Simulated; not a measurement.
## SbMo₂: competing structures

The calculation used DFT PBE, scalar-relativistic, plane waves, PAW. All cells share a 420 eV cutoff and Γ-centred k meshes spaced at most about 0.3 Å⁻¹ (about 0.25 or finer for metals, 2π included). No spin polarisation.

Energies over the elements count from the elements' standard structures at the same level, with no fitted energy shifts.

Temperature and zero-point effects are left out. Larger cells and other orderings weren't all tried, so the list isn't exhaustive. These runs have no spin–orbit coupling, which can matter for Sb.

Invented guesses were relaxed alike, and ends that match in structure were merged. ΔE counts from the first row. Coordination counts Sb atoms around Mo (those within 1.25 times the shortest such distance or 1.15 times the sum of covalent radii). The ends were matched against large subsets of the Crystallography Open Database and the Materials Project, so a missing match doesn't prove that a structure is unreported.

```csv
#,reached from,type and space group,atoms,Å³/atom,coordination,ΔE (meV/atom),gap on mesh (eV),in databases
1,CaC2 type (I4/mmm),"MoSi2 (C11b), I4/mmm (No. 139)",3,17.2,Mo 5,0,0.00,no match
2,ordered superstructure of omega,P6/mmm (No. 191),3,18.5,Mo 6,382,0.00,no match
3,CaCl2 type (Pnnm),Pnnm (No. 58),6,20.7,Mo 3,588,0.00,no match
4,cuprite type (Pn-3m),"anti-cuprite, Pn-3m (No. 224)",6,31.6,Mo 2,2955,0.00,no match
```

The lowest: Space group I4/mmm (No. 139), tetragonal, a = 3.337 Å, c = 9.289 Å. Around Sb lie 8 Mo at 2.84 Å, 2 Mo at 3.06 Å and 4 Sb at 3.34 Å; Mo has 4 Mo at 2.78 Å, 4 Sb at 2.84 Å, 1 Sb at 3.06 Å and 5 Mo at 3.17–3.34 Å. Its energy over the elements is +0.27 eV/atom. It can't be a ground state, since the elements alone are lower. An observed structure of this formula, if there is one, may be missing.

```yaml
crystal:
  lattice:
    - [-1.66829, 1.66829, 4.64439]
    - [1.66829, -1.66829, 4.64439]
    - [1.66829, 1.66829, -4.64439]
  atoms:
    - { symbol: Sb, position: [0.00000, 0.00000, 0.00000] }
    - { symbol: Mo, position: [0.67090, 0.67090, 0.00000] }
    - { symbol: Mo, position: [0.32910, 0.32910, 0.00000] }
```

The second: Space group P6/mmm (No. 191), hexagonal, a = 4.467 Å, c = 3.215 Å. Sb has 12 Mo at 3.04 Å and 2 Sb at 3.22 Å; Mo has 3 Mo at 2.58 Å, 6 Sb at 3.04 Å and 2 Mo at 3.22 Å. Counting Sb atoms around Mo, the first has Mo 5 and the second has Mo 6. Cells relaxed within their symmetry can be saddle points.

```cif
data_structure
_symmetry_space_group_name_H-M 'P 1'
_symmetry_Int_Tables_number 1
_cell_length_a 4.4669
_cell_length_b 4.4669
_cell_length_c 3.2153
_cell_angle_alpha 90.000
_cell_angle_beta 90.000
_cell_angle_gamma 120.000
_cell_volume 55.56
loop_
_atom_site_label
_atom_site_type_symbol
_atom_site_fract_x
_atom_site_fract_y
_atom_site_fract_z
_atom_site_occupancy
Sb1 Sb 0.00000 0.00000 0.00000 1
Mo1 Mo 0.33333 0.66667 0.50000 1
Mo2 Mo 0.66667 0.33333 0.50000 1
```

Some structure types and database cells were kept out of the candidates from the start, so a known form may be missing.
